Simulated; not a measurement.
All numbers below come from an electronic-structure code, DFT PBE, scalar-relativistic, plane waves, PAW. Settings: cutoff 420 eV, Γ-centred meshes spaced at most about 0.3 Å⁻¹, and about 0.25 Å⁻¹ or finer for metals (2π included), Gaussian smearing. No spin polarisation.

Temperature and zero-point effects are left out.

Compare these two cells of MgCd5Te6, each relaxed at this level.

A.

```xyz
12
Lattice="4.3247 0.0000 0.0000 -2.1623 3.7453 0.0000 0.0000 0.0000 21.2568" Properties=species:S:1:pos:R:3 pbc="T T T"
Mg    0.0000    0.0000   10.6284
Cd    0.0000    0.0000    0.0000
Cd    0.0000    0.0000    7.1537
Cd    0.0000    0.0000   14.1031
Cd    0.0000    0.0000   17.6751
Cd    0.0000    0.0000    3.5817
Te    0.0000    2.4968   19.4676
Te    0.0000    2.4968    5.3687
Te    0.0000    2.4968   12.3084
Te    2.1623    1.2484    1.7892
Te    2.1623    1.2484    8.9483
Te    2.1623    1.2484   15.8881
```

B.

```xyz
12
Lattice="4.6645 0.0000 0.0000 -2.3322 4.0395 0.0000 0.0000 0.0000 22.8907" Properties=species:S:1:pos:R:3 pbc="T T T"
Mg    0.0000    0.0000    3.7913
Cd    2.3322    1.3465    0.0491
Cd    2.3322    1.3465    7.5946
Cd    2.3322    1.3465   15.2627
Cd    0.0000    0.0000   11.4268
Cd    0.0000    0.0000   19.0987
Te    2.3322    1.3465    2.9175
Te    2.3322    1.3465   10.4622
Te    2.3322    1.3465   18.1331
Te    0.0000    0.0000    6.6199
Te    0.0000    0.0000   14.2967
Te    0.0000    0.0000   21.9688
```

Problem. Which is lower in energy, and by how much?

Solution. B is lower, by 177 meV/atom. A has Mg and Cd ordered on nickel arsenide sites, space group P-3m1 (No. 164), 28.7 Å³/atom and no gap on its mesh; B has Mg and Cd ordered on wurtzite sites, space group P3m1 (No. 156), 35.9 Å³/atom and a gap of 0.80 eV. Counting Te atoms around Cd and Mg (those within 1.25 times the shortest such distance or 1.15 times the sum of covalent radii), A has Mg 6, Cd 6 and B has Mg 4, Cd 4. The lower one is the more open, so pressure narrows the difference. In A, Mg is surrounded by 6 Te at 3.01 Å and 2 Cd at 3.47 Å; Cd on a site of symmetry -3m has 6 Te at 3.07 Å and 2 Cd at 3.58 Å; around Te on its first site lie 6 Cd at 3.07 Å; 4 more sites not described. In B, around Mg lie 4 Te at 2.83 Å; Cd on its first site is surrounded by 4 Te at 2.86–2.87 Å; around Te on its first site lie 3 Mg at 2.83 Å and 1 Cd at 2.87 Å; 9 more sites not described. Both come from invented guesses.

These runs have no spin–orbit coupling, which can matter for Te. Kohn–Sham gaps at this level usually fall short of measured ones. The missing spin–orbit coupling can work the other way here. Cells relaxed within their symmetry can be saddle points.

The preference for B, by 177 meV/atom, fits the tetrahedral bonding typical of CdTe, where cation s and p states mix with Te p states in directed, partly covalent bonds. Six-coordination in A spreads the bonding over more but longer contacts, with Mg–Te at 3.01 Å against 2.83 Å in B. The nickel arsenide arrangement also stacks face-sharing octahedra, bringing cations as close as 3.47 Å; their poorly screened repulsion probably adds to the cost. Mg itself tolerates six-coordination by Te well, so the penalty probably comes mainly from the Cd-rich composition.

The loss of the gap in A is consistent with its denser packing: closer Te–Te and cation–cation contacts broaden the Te p valence band and the cation s conduction band until they meet.

The result ranks two ordered arrangements, but it identifies neither the ground state nor the phase favoured under pressure, since zinc blende and rock salt, the familiar ambient and high-pressure structures of CdTe, are not among the cells compared.
